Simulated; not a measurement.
Theory: DFT PBE, scalar-relativistic, plane waves, PAW. All cells share a 420 eV cutoff and Γ-centred k meshes spaced about 0.3 Å⁻¹ or finer (0.25 for metals, 2π included). No spin polarisation.

Relaxed structures of NiMoIrPdW, with energies over the first row. Coordination counts all near atoms (those within 1.25 times the shortest distance at each site).

```json
{"#": "1", "form": "P-3m1", "sites": "Ni 2d; Mo 2d; Pd 2d; Ir 2d; W 2d", "V (Å³/atom)": "14.6", "coordination": "Ni 12, Mo 12, Pd 12, Ir 12, W 12", "ΔE (meV/atom)": "0"}
{"#": "2", "form": "P3m1", "sites": "Ni 1b; Mo 1a; Pd 1c; Ir 1c; W 1b", "V (Å³/atom)": "14.6", "coordination": "Ni 12, Mo 12, Pd 12, Ir 12, W 12", "ΔE (meV/atom)": "14"}
```

A further structure, relaxed alike:

```
Ni Mo Pd Ir W
1.0
    -1.37004    1.37004    9.71647
     1.37004   -1.37004    9.71647
     1.37004    1.37004   -9.71647
Ni Mo Pd Ir W
1 1 1 1 1
Cartesian
  0.0000 0.0000 3.8597
  0.0000 0.0000 11.8390
  0.0000 0.0000 15.4122
  0.0000 0.0000 7.7623
  0.0000 0.0000 19.3484
```

Question: Where does it fall in the ranking, and at what energy?

Answer: It is the lowest, 13 meV/atom below row 1, with space group I4mm (No. 107) and 14.6 Å³/atom. Counting all near atoms, this cell and row 1 both have Ni 12, Mo 12, Pd 12, Ir 12, W 12. Around Ni lie 4 Mo at 2.60 Å, 4 Pd at 2.67 Å and 4 Ni at 2.74 Å; Mo is surrounded by 4 Ni at 2.60 Å, 4 Mo at 2.74 Å and 4 W at 2.94 Å; Pd has 4 Ni at 2.67 Å, 4 Pd at 2.74 Å and 4 Ir at 2.83 Å; Ir is surrounded by 4 W at 2.69 Å, 4 Ir at 2.74 Å and 4 Pd at 2.83 Å; W has 4 Ir at 2.69 Å, 4 W at 2.74 Å and 4 Mo at 2.94 Å.

For metals, differences of a few meV/atom aren't resolved. Spin–orbit coupling, which can matter for Ir and W, is left out. Trial moments fell under 0.15 μB along the way in I4mm, P-3m1 and P3m1; another start might hold them. With atoms moved at random, row 1, row 2 and the further cell came back. Some candidate types were left out of the draw beforehand, so a known form may be missing.

Wall-clock times, where recorded: PBE single point (3 runs, 5 to 10 atoms), 8 to 29 s each on 5 threads; PBE cell relaxation (3 runs, 5 to 10 atoms), 30 to 60 s each on 5 threads; PBE phonon run (2 runs), 3.9 to 20 min each on 12 threads. They ran on Arm Neoverse V2. Launch command of the longest: `dft run input.yaml --threads 12 --pin off --max-ram 43008MiB --backend cpu --events-out ev --progress --plain --runs-dir out`. The times give a sense of scale, and aren't a controlled comparison. The hosts were shared, and the program was a development build.
